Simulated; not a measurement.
## Si$_{3}$N$_{2}$ (Cmc2_1) at 2 levels of theory

One geometry, relaxed with PBE; plane waves with PAW potentials, scalar-relativistic. No spin polarisation. Gaps are the least over mesh and band path; pressure is positive in compression.

```yaml
crystal:
  lattice:
    - [5.67603, -2.64991, 0.00000]
    - [5.67603, 2.64991, 0.00000]
    - [0.00000, 0.00000, 4.66997]
  atoms:
    - { symbol: Si, position: [0.64664, 0.99088, 0.27898] }
    - { symbol: Si, position: [0.00912, 0.35336, 0.27898] }
    - { symbol: Si, position: [0.99088, 0.64664, 0.77898] }
    - { symbol: Si, position: [0.35336, 0.00912, 0.77898] }
    - { symbol: Si, position: [0.38659, 0.61341, 0.70797] }
    - { symbol: Si, position: [0.61341, 0.38659, 0.20797] }
    - { symbol: N, position: [0.33730, 0.07543, 0.14353] }
    - { symbol: N, position: [0.92457, 0.66270, 0.14353] }
    - { symbol: N, position: [0.07543, 0.33730, 0.64353] }
    - { symbol: N, position: [0.66270, 0.92457, 0.64353] }
```

```csv
level,cutoff (eV),k mesh,gap (eV),pressure (GPa)
PBE,420,6×6×6,1.14,0.0
```

Problem. What comes out on the same cell with r2SCAN?

Solution.
| level | cutoff (eV) | k mesh | gap (eV) | pressure (GPa) |
| --- | --- | --- | --- | --- |
| r2SCAN | 500 | 6×6×6 | 1.34 | -3.5 |

The cell was found from a proposed guess, not taken from experiment.

Wall times with 10 atoms in the input, where recorded: PBE cell relaxation (2 runs), 87 s to 2.4 min each; PBE single point, 5.4 min; r2SCAN single point, 7.8 min. They ran on one thread of Arm Neoverse V1. Each time covers all that its run computed. The hosts were shared with other jobs. The program was a development build.
